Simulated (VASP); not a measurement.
# Au (Pm-3m) in VASP: further runs, part 2 of 2

VASP 6.6.1.

## 4. Relaxation of cell and atoms, PBE

INCAR reads:

```
ALGO     = Fast           # electronic algorithm
EDIFF    = 1E-6           # SCF threshold, eV
EDIFFG   = -0.01          # ionic threshold
ENCUT    = 600            # plane-wave cutoff, eV
GGA      = PE             # functional
IBRION   = 2              # ionic algorithm
ISIF     = 3              # what is computed and relaxed
ISMEAR   = -1             # smearing method
LASPH    = T              # aspherical terms in the spheres
LCHARG   = F              # write CHGCAR
LREAL    = F              # projectors in reciprocal space
LWAVE    = F              # write WAVECAR
NELM     = 80             # most SCF steps
NSW      = 60             # ionic steps
PREC     = Accurate       # precision mode
SIGMA    = 0.05           # smearing width, eV
```

KPOINTS reads:

```
k-points
0
Gamma
  7 7 7
```

POSCAR reads:

```
Au
1.0
    3.9819500000      0.0000000000      0.0000000000
    0.0000000000      3.9819500000      0.0000000000
    0.0000000000      0.0000000000      3.9819500000
Au
3
Direct
    0.5000000000      0.0000000000      0.0000000000
    0.0000000000      0.5000000000      0.0000000000
    0.0000000000      0.0000000000      0.5000000000
```

Potentials or basis: VASP PAW PBE potentials, release 64 (Au).

Run with:

```
cat potpaw_PBE.64/Au/POTCAR > POTCAR
mpirun -np 1 vasp_std > vasp.out
```

OUTCAR:

```text
EDIFF = 1E-6
   EDIFFG = -0.01
   ENCUT = 600
   GGA = PE
   IBRION = 2
   ISIF = 3
   ISMEAR = -1
   LASPH = T
   LREAL = F
   NELM = 80
   NSW = 60
   PREC = Accurate

 ion  position               nearest neighbor table
   1  0.500  0.000  0.000-   2 2.82   3 2.82   3 2.82   2 2.82   2 2.82   3 2.82   3 2.82   2 2.82

   2  0.000  0.500  0.000-   1 2.82   3 2.82   3 2.82   1 2.82   3 2.82   3 2.82   1 2.82   1 2.82

   3  0.000  0.000  0.500-   1 2.82   2 2.82   1 2.82   2 2.82   2 2.82   2 2.82   1 2.82   1 2.82

  LATTYP: Found a simple cubic cell.
 ALAT       =     3.9819500000

  Lattice vectors:

 A1 = (   3.9819500000,   0.0000000000,   0.0000000000)
 A2 = (   0.0000000000,   3.9819500000,   0.0000000000)
 A3 = (   0.0000000000,   0.0000000000,   3.9819500000)

Analysis of symmetry for initial positions (statically):
=====================================================================
 Subroutine PRICEL returns:
 Original cell was already a primitive cell.

 Routine SETGRP: Setting up the symmetry group for a
 simple cubic supercell.

 Subroutine GETGRP returns: Found 48 space group operations
 (whereof 48 operations were pure point group operations)
 out of a pool of 48 trial point group operations.

The static configuration has the point symmetry O_h .

Analysis of symmetry for dynamics (positions and initial velocities):
=====================================================================
 Subroutine PRICEL returns:
 Original cell was already a primitive cell.

 Routine SETGRP: Setting up the symmetry group for a
 simple cubic supercell.

 Subroutine GETGRP returns: Found 48 space group operations
 (whereof 48 operations were pure point group operations)
 out of a pool of 48 trial point group operations.

The dynamic configuration has the point symmetry O_h .

 Subroutine INISYM returns: Found 48 space group operations
 (whereof 48 operations are pure point group operations),
 and found     1 'primitive' translations

----------------------------------------------------------------------------------------

                                     Primitive cell

  volume of cell :      63.1375

  direct lattice vectors                    reciprocal lattice vectors
     3.981950000  0.000000000  0.000000000     0.251133239  0.000000000  0.000000000
     0.000000000  3.981950000  0.000000000     0.000000000  0.251133239  0.000000000
     0.000000000  0.000000000  3.981950000     0.000000000  0.000000000  0.251133239

  length of vectors
     3.981950000  3.981950000  3.981950000     0.251133239  0.251133239  0.251133239

  position of ions in fractional coordinates (direct lattice)
     0.500000000  0.000000000  0.000000000
     0.000000000  0.500000000  0.000000000
     0.000000000  0.000000000  0.500000000

  ion indices of the primitive-cell ions
   primitive index   ion index
                 1           1
                 2           2
                 3           3

----------------------------------------------------------------------------------------

 KPOINTS: k-points

Automatic generation of k-mesh.
 Grid dimensions read from file:
 generate k-points for:    7    7    7

 Generating k-lattice:

  Cartesian coordinates                     Fractional coordinates (reciprocal lattice)
     0.035876177  0.000000000  0.000000000     0.142857143  0.000000000  0.000000000
     0.000000000  0.035876177  0.000000000     0.000000000  0.142857143  0.000000000
     0.000000000  0.000000000  0.035876177     0.000000000  0.000000000  0.142857143

  Length of vectors
     0.035876177  0.035876177  0.035876177

  Shift w.r.t. Gamma in fractional coordinates (k-lattice)
     0.000000000  0.000000000  0.000000000

 Subroutine IBZKPT returns following result:
 ===========================================

 Found     20 irreducible k-points:

 Following reciprocal coordinates:
            Coordinates               Weight
  0.000000  0.000000  0.000000      1.000000
  0.142857  0.000000  0.000000      6.000000
  0.285714  0.000000  0.000000      6.000000
  0.428571  0.000000  0.000000      6.000000
  0.142857  0.142857  0.000000     12.000000
  0.285714  0.142857  0.000000     24.000000
[... 12 lines left out ...]
  0.428571  0.428571  0.285714     24.000000
  0.428571  0.428571  0.428571      8.000000
   k-points           NKPTS =     20   k-points in BZ     NKDIM =     20   number of bands    NBANDS=     20
   number of dos      NEDOS =    301   number of ions     NIONS =      3
   total plane-waves  NPLWV =  32768
   dimension x,y,z NGX =    32 NGY =   32 NGZ =   32
   dimension x,y,z NGXF=    64 NGYF=   64 NGZF=   64
   ions per type =               3
   NGX,Y,Z   is equivalent  to a cutoff of  13.36, 13.36, 13.36 a.u.
   NGXF,Y,Z  is equivalent  to a cutoff of  26.72, 26.72, 26.72 a.u.
 SYSTEM =  unknown system
   PREC   = accura    normal or accurate (medium, high low for compatibility)
   ISTART =      0    job   : 0-new  1-cont  2-samecut
   ICHARG =      2    charge: 1-file 2-atom 10-const
   ISPIN  =      1    spin polarized calculation?
   LNONCOLLINEAR =      F non collinear calculations
   LSORBIT =      F    spin-orbit coupling
   LASPH  =      T    aspherical Exc in radial PAW
   ENCUT  =  600.0 eV  44.10 Ry    6.64 a.u.   7.95  7.95  7.95*2*pi/ulx,y,z
   NELM   =     80;   NELMIN=  2; NELMDL= -5     # of ELM steps
   EDIFF  = 0.1E-05   stopping-criterion for ELM
   LREAL  =      F    real-space projection
   EDIFFG = -.1E-01   stopping-criterion for IOM
   NSW    =     60    number of steps for IOM
   IBRION =      2    ionic relax: 0-MD 1-quasi-New 2-CG
   NFREE  =      1    steps in history (QN), initial steepest desc. (CG)
   ISIF   =      3    stress and relaxation
   ISYM   =      2    0-nonsym 1-usesym 2-fastsym
   POTIM  = 0.5000    time-step for ionic-motion
   TEBEG  =    0.0;   TEEND  =   0.0 temperature during run
   PSTRESS=    0.0 pullay stress
   NELECT =      33.0000    total number of electrons
   NUPDOWN=      -1.0000    fix difference up-down
   EMIN   =  10.00;   EMAX   =-10.00  energy-range for DOS
   EFERMI =   0.00;   METHOD = LEGACY
   ISMEAR =    -1;   SIGMA  =   0.05  broadening in eV -4-tet -1-fermi 0-gaus
   EFERMI_NEDOS =   21; number of points for ismear=-14 and -15
   IALGO  =     68    algorithm
   IMIX   =      4    mixing-type and parameters
     AMIX     =   0.40;   BMIX     =  1.00
     AMIX_MAG =   1.60;   BMIX_MAG =  1.00
  volume/ion in A,a.u.               =      21.05       142.02
  Fermi-wavevector in a.u.,A,eV,Ry     =   1.318713  2.492007 23.660591  1.739004
  Thomas-Fermi vector in A             =   2.448663
   LORBIT       =      0    0 simple, 1 ext, 2 COOP (PROOUT), +10 PAW based schemes
   GGA     = PE    functional components
   LHFCALC =     F    Hartree Fock is set to
   AEXX    =    0.0000 exact exchange contribution
   IVDW    =     0    specifies the selected vdW correction
   LEPSILON=     F    determine dielectric tensor
   LRPA    =     F    only Hartree local field effects (RPA)
 conjugate gradient relaxation of ions
 non-spin polarized calculation
 RMM-DIIS sequential band-by-band and
  energy-cutoff  :      600.00
  volume of cell :       63.14
 maximum number of plane-waves:      2128
 NGX is ok and might be reduce to    32
   NGX = 15   NGY = 15   NGZ = 15

--------------------------------------- Ionic step        1  -------------------------------------------

 number of electron      33.0000003 magnetization

 Free energy of the ion-electron system (eV)
  ---------------------------------------------------
  ext. energy  EPLUGINS =         0.00000000
  ---------------------------------------------------
  free energy    TOTEN  =        -9.43015613 eV

  energy without entropy =       -9.42420506  energy(sigma->0) =       -9.42718059

------------------------ aborting loop because EDIFF is reached ----------------------------------------

  FORCE on cell =-STRESS in cart. coord.  units (eV):
  Direction    XX          YY          ZZ          XY          YZ          ZX
  --------------------------------------------------------------------------------------
  -------------------------------------------------------------------------------------
  Total       -0.0577812     -0.0577812     -0.0577812      0.0000000      0.0000000     -0.0000000
  in kB       -1.4662564     -1.4662564     -1.4662564      0.0000000      0.0000000     -0.0000000
  external PRESSURE =      -1.4662564 kB  Pullay stress =       0.0000000 kB
[... 59 lines left out ...]
  energy  without entropy=       -9.4241865830  energy(sigma->0) =       -9.42715929

--------------------------------------- Ionic step        3  -------------------------------------------

 number of electron      33.0000002 magnetization

 Free energy of the ion-electron system (eV)
  ---------------------------------------------------
  ext. energy  EPLUGINS =         0.00000000
  ---------------------------------------------------
  free energy    TOTEN  =        -9.43018744 eV

  energy without entropy =       -9.42423911  energy(sigma->0) =       -9.42721328

 E-fermi :   6.3219     XC(G=0): -11.2469

 val. band max:        6.2825794732   @ k =   0.4286   0.2857   0.2857
 cond. band min:       6.5718358007   @ k =   0.4286   0.4286   0.0000
 fundamental gap:      0.2892563275
 Fermi energy:         6.3219412195

 k-point     1 :       0.0000    0.0000    0.0000
  band No.  band energies     occupation
      1      -2.1896      2.00000
      2       0.2732      2.00000
      3       0.5690      2.00000
      4       0.5690      2.00000
      5       0.5690      2.00000
      6       1.0896      2.00000
[... 12 lines left out ...]
     19       9.4238      0.00000
[... 466 lines left out ...]
  FREE ENERGIE OF THE ION-ELECTRON SYSTEM (eV)
  ---------------------------------------------------
  free  energy   TOTEN  =        -9.4301874420 eV

  energy  without entropy=       -9.4242391148  energy(sigma->0) =       -9.42721328

 reached required accuracy - stopping structural energy minimisation
```

Wall time 18 s (1 thread of Intel Xeon 6975P-C (Granite Rapids), shared host); peak memory 0.19 GiB.

Results:

- Free energy: -9.4302 eV
- Relaxed volume: 21.02 Å³/atom
- Relaxed cell: a = 3.980 Å, b = 3.980 Å, c = 3.980 Å, α = 90.00°, β = 90.00°, γ = 90.00°
- Space group after relaxing (to 0.05 Å): Pm-3m (No. 221)
- Energy gained by relaxing: 0.0 meV/atom
- Ionic steps: 3
- Pressure after relaxing: 0.0 GPa
- Band gap on the k mesh: none (metal or under the smearing width)

Final structure:
```
CELL_PARAMETERS angstrom
3.98025 0.00000 0.00000
0.00000 3.98025 0.00000
0.00000 0.00000 3.98025
ATOMIC_POSITIONS crystal
Au 0.50000 0.00000 0.00000
Au 0.00000 0.50000 0.00000
Au 0.00000 0.00000 0.50000
```
